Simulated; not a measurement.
Level of theory: DFT PBE, scalar-relativistic, plane waves, PAW. All cells share a 420 eV cutoff and Γ-centred k meshes spaced about 0.3 Å⁻¹ or finer (0.25 for metals, 2π included). No spin polarisation.

Relaxed structures of K₃Lu₃Hg₂, with energies over the first row. Coordination counts all near atoms (those within 1.25 times the shortest distance at each site; a plus sign parts nearer from farther groups; a slash parts the counts of unlike sites).

```tsv
#	form	sites	V (Å³/atom)	coordination	ΔE (meV/atom)
1	R-3m	K 6c, 3b; Lu 9e; Hg 6c	40.6	K 13/18, Lu 6, Hg 3+1	0
2	R-3m	K 9e; Lu 9d; Hg 3b, 3a	32.4	K 12, Lu 12, Hg 12	52
3	P-6m2	K 3j; Lu 3k; Hg 1b, 1e	32.5	K 12, Lu 12, Hg 12	58
```

A further structure, relaxed alike:

```yaml
crystal:
  lattice:
    - [3.57347, 2.06314, 7.17179]
    - [-3.57347, 2.06314, 7.17179]
    - [0.00000, -4.12629, 7.17179]
  atoms:
    - { symbol: K, position: [0.00000, 0.00000, 0.50000] }
    - { symbol: K, position: [0.50000, 0.00000, 0.00000] }
    - { symbol: K, position: [0.00000, 0.50000, 0.00000] }
    - { symbol: Lu, position: [0.50000, 0.50000, 0.00000] }
    - { symbol: Lu, position: [0.00000, 0.50000, 0.50000] }
    - { symbol: Lu, position: [0.50000, 0.00000, 0.50000] }
    - { symbol: Hg, position: [0.43444, 0.43444, 0.43444] }
    - { symbol: Hg, position: [0.56556, 0.56556, 0.56556] }
```

Problem. Place it among the others.

Solution. It is the highest, 100 meV/atom above row 1, with space group R-3m (No. 166) and 39.7 Å³/atom. Counting all near atoms, this cell has K 12, Lu 2+4, Hg 4 and row 1 has K 13/18, Lu 6, Hg 3+1. K has 4 K at 3.57 Å, 4 Hg at 3.84 Å and 4 Lu at 4.14 Å; around Lu lie 2 Hg at 3.00 Å, 4 Lu at 3.57 Å and 4 K at 4.14 Å; Hg has 1 Hg at 2.82 Å, 3 Lu at 3.00 Å and 6 K at 3.84 Å.

Even the lowest cell shown lies +0.16 eV/atom against the elements' standard structures at this level. The k mesh leaves some 4 meV/atom of noise in the energy of each metallic cell. Spin–orbit coupling, which can matter for Hg, is left out. Cells relaxed within their symmetry can be saddle points. Some structure types and database cells were kept out of the candidates from the start, so a known form may be missing.

Timing: 4 of the runs behind this (PBE cell relaxation; inputs of 8 atoms) took 4.2 to 9.3 min of wall time each, on one thread of Arm Neoverse V1. Launch command: `dft run input.yaml --threads 1 --pin off --max-ram 2560MiB --backend cpu --events-out ev --progress --plain --runs-dir out`. The hosts were shared with other jobs. The program was a development build.
